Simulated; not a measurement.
CdBiO₄: competing structures

All numbers below come from DFT PBE, scalar-relativistic, plane waves, PAW. All cells share a 420 eV cutoff and Γ-centred k meshes spaced at most about 0.3 Å⁻¹ (about 0.25 or finer for metals, 2π included). No spin polarisation.

Formation energies are uncorrected and refer to the elements' standard structures at the same level (O₂ as a molecule).

All energies are static (0 K, no zero-point motion). Only the structures computed here compete, so a lower one can exist. Spin–orbit coupling, which can matter for Bi, is left out. In Cmmm, P4/mmm, P6/mmm, F-43m an odd number of electrons in the primitive cell allows no gap without spin; a larger cell or a magnetic state could open one. A magnetic state wasn't ruled out in cells without spin, among them Cmmm, P4/mmm, P6/mmm, F-43m.

Invented guesses were relaxed alike, and ends that match in structure were merged. ΔE counts from the first row. Coordination counts O atoms around Bi and Cd (those within 1.25 times the shortest such distance or 1.15 times the sum of covalent radii; a plus sign parts nearer from farther groups; the shortest distance is added where it is long for a bond). The ends were matched against large subsets of the Crystallography Open Database and the Materials Project, so a missing match doesn't prove that a structure is unreported.

```csv
#,reached from,type and space group,atoms,Å³/atom,coordination,ΔE (meV/atom),gap on mesh (eV),in databases
1,CrMoO4 type (Cmmm),Cmmm (No. 65),6,14.7,"Cd 4+2, Bi 6",0,0.00,no match
2,Hf4AgPd type (P4/mmm),P4/mmm (No. 123),6,13.0,"Cd 10, Bi 10 from 2.6 Å",372,0.00,no match
3,HfTiB4 type (P6/mmm),P6/mmm (No. 191),6,12.5,"Cd 12 from 2.7 Å, Bi 12 from 2.7 Å",727,0.00,no match
4,GdInNi4 type (F-43m),F-43m (No. 216),6,12.6,"Cd 12 from 2.8 Å, Bi 12 from 2.8 Å",1389,0.00,no match
```

The lowest: Space group Cmmm (No. 65), orthorhombic, a = 6.999 Å, b = 7.556 Å, c = 3.346 Å. Around Cd lie 4 O at 2.16 Å and 2 O at 2.40 Å; Bi is surrounded by 6 O at 2.13–2.17 Å; around O on a site of symmetry 2mm lie 1 Bi at 2.13 Å and 2 Cd at 2.16 Å; around O on a site of symmetry m2m lie 2 Bi at 2.17 Å and 1 Cd at 2.40 Å. Its energy over the elements is −0.62 eV/atom. A negative formation energy is needed for stability but isn't enough: competing phases decide. An observed structure of this formula, if there is one, may be missing.

Space group Cmmm (No. 65). a = 6.999 Å, b = 7.556 Å, c = 3.346 Å, α = 90.00°, β = 90.00°, γ = 90.00°
```json
{"atom": "Cd", "site": "2a", "symmetry": "mmm", "x": "0.0000", "y": "0.0000", "z": "0.0000"}
{"atom": "Bi", "site": "2c", "symmetry": "mmm", "x": "0.5000", "y": "0.0000", "z": "0.5000"}
{"atom": "O", "site": "4h", "symmetry": "2mm", "x": "0.1954", "y": "0.0000", "z": "0.5000"}
{"atom": "O", "site": "4i", "symmetry": "m2m", "x": "0.5000", "y": "0.1821", "z": "0.0000"}
```

The second: Space group P4/mmm (No. 123), tetragonal, a = 3.352 Å, c = 6.919 Å. Cd is surrounded by 2 O at 2.31 Å and 8 O at 2.48 Å; around Bi lie 10 O at 2.64–2.72 Å and 4 Bi at 3.35 Å; O on its first site has 1 O at 1.47 Å, 4 Cd at 2.48 Å, 1 Bi at 2.72 Å and 4 O at 2.84 Å; O on its second site is surrounded by 1 Cd at 2.31 Å, 1 O at 2.31 Å, 4 Bi at 2.64 Å and 4 O at 2.84 Å. Counting O atoms around Bi and Cd, the first has Cd 4+2, Bi 6 and the second has Cd 10, Bi 10 from 2.6 Å. The second holds O–O pairs (shortest 1.47 Å, as in peroxide); in the first the shortest O–O distance is 2.74 Å. Cells relaxed within their symmetry can be saddle points. Some structure types and database cells were kept out of the candidates from the start, so a known form may be missing.
